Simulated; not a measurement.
**PdCl$_{2}$: zone-centre modes**

Level of theory: DFT PBE, scalar-relativistic, plane waves, PAW. Plane waves to 420 eV; Γ-centred k mesh 14×14×6; Fermi-Dirac smearing of 0.15 eV. No spin polarisation. Phonons by linear response, acoustic sum rule imposed.

Equilibrium structure at this level:
```xyz
3
Lattice="3.1022 -1.9715 0.3172 3.1022 1.9715 0.3172 -0.1013 0.0000 6.3130" Properties=species:S:1:pos:R:3 pbc="T T T"
Pd    0.0000    0.0000    0.0000
Cl    4.1114    0.0000    1.7555
Cl    1.9917    0.0000    5.1918
```

It was reached by relaxing an invented guess, and it needn't be the stable form of this composition. In a metal, frequencies depend on the k mesh and the smearing, soft modes most. No dispersion correction is applied, so modes and constants that involve weak contacts between layers, chains or molecules come out too soft.

(1) Is this structure stable against zone-centre distortions?

(2) List the optical modes at Γ (i marks imaginary ones).

Results:

(1) No: 1 of the 6 optical modes are imaginary.

(2)
```
frequency (cm⁻¹)  degeneracy
            112i           1
             122           1
             145           1
             160           1
             220           1
             270           1
```

Time and hardware: the PBE phonon run behind this needed 4.2 min (wall time) on one thread of Intel Xeon at 2.7 GHz, with a peak memory of 1.5 GiB. Command: `dft run input.yaml --threads 1 --pin off --max-ram 2560MiB --backend cpu --events-out ev --progress --plain --runs-dir out`. The host was shared, so the time is rough. The program was a development build.
